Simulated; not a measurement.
These are results of DFT PBE, scalar-relativistic, plane waves, PAW, and for the lanthanide a 4f-in-core norm-conserving potential, in the program, not measurements. Settings: cutoff 660 eV, Γ-centred meshes spaced at most about 0.3 Å⁻¹, and about 0.25 Å⁻¹ or finer for metals (2π included), Gaussian smearing. No spin polarisation.

These are static total energies at zero pressure.

Two relaxed structures of PrBi3H:

1.

```
CELL_PARAMETERS angstrom
5.04204 0.00000 0.00000
0.00000 5.04204 0.00000
0.00000 0.00000 5.04204
ATOMIC_POSITIONS crystal
Pr 0.50000 0.50000 0.50000
Bi 0.50000 0.00000 0.00000
Bi 0.00000 0.50000 0.00000
Bi 0.00000 0.00000 0.50000
H 0.00000 0.00000 0.00000
```

2.

```
CELL_PARAMETERS angstrom
6.74074 0.00000 0.00000
-3.37037 5.83766 0.00000
0.00000 0.00000 4.19048
ATOMIC_POSITIONS crystal
Pr 0.00000 0.00000 0.50000
Bi 0.50000 0.00000 0.50000
Bi 0.00000 0.50000 0.50000
Bi 0.50000 0.50000 0.50000
H 0.00000 0.00000 0.00000
```

Problem. Which form is favoured at zero pressure, and by what margin per atom?

Solution. Cell 1 is lower, by 107 meV/atom. Cell 1 has the antiperovskite type, space group Pm-3m (No. 221), 25.6 Å³/atom and no gap on its mesh; cell 2 has space group P6/mmm (No. 191), 33.0 Å³/atom and no gap. Counting Bi or Pr atoms around H (for each partner element, those within 1.25 times its shortest distance or 1.15 times the sum of covalent radii, where it is the nearest in units of that sum or under 1.3), cell 1 has H 6 and cell 2 has H 2. The denser one is the lower, and pressure would at first widen the difference. In cell 1, around Pr lie 12 Bi at 3.57 Å; Bi has 2 H at 2.52 Å, 4 Pr at 3.57 Å and 8 Bi at 3.57 Å; H is surrounded by 6 Bi at 2.52 Å. In cell 2, Pr is surrounded by 2 H at 2.10 Å, 6 Bi at 3.37 Å and 2 Pr at 4.19 Å; Bi is surrounded by 4 Bi at 3.37 Å, 2 Pr at 3.37 Å, 4 H at 3.97 Å and 2 Bi at 4.19 Å; H is surrounded by 2 Pr at 2.10 Å and 12 Bi at 3.97 Å. Both come from invented guesses.

Spin–orbit coupling, which can matter for Bi, is left out. With hydrogen, zero-point motion can shift such differences by 10 meV/atom or more. Cells relaxed within their symmetry can be saddle points.

The lanthanide is trivalent by construction, without f bands, f moments or other valences.
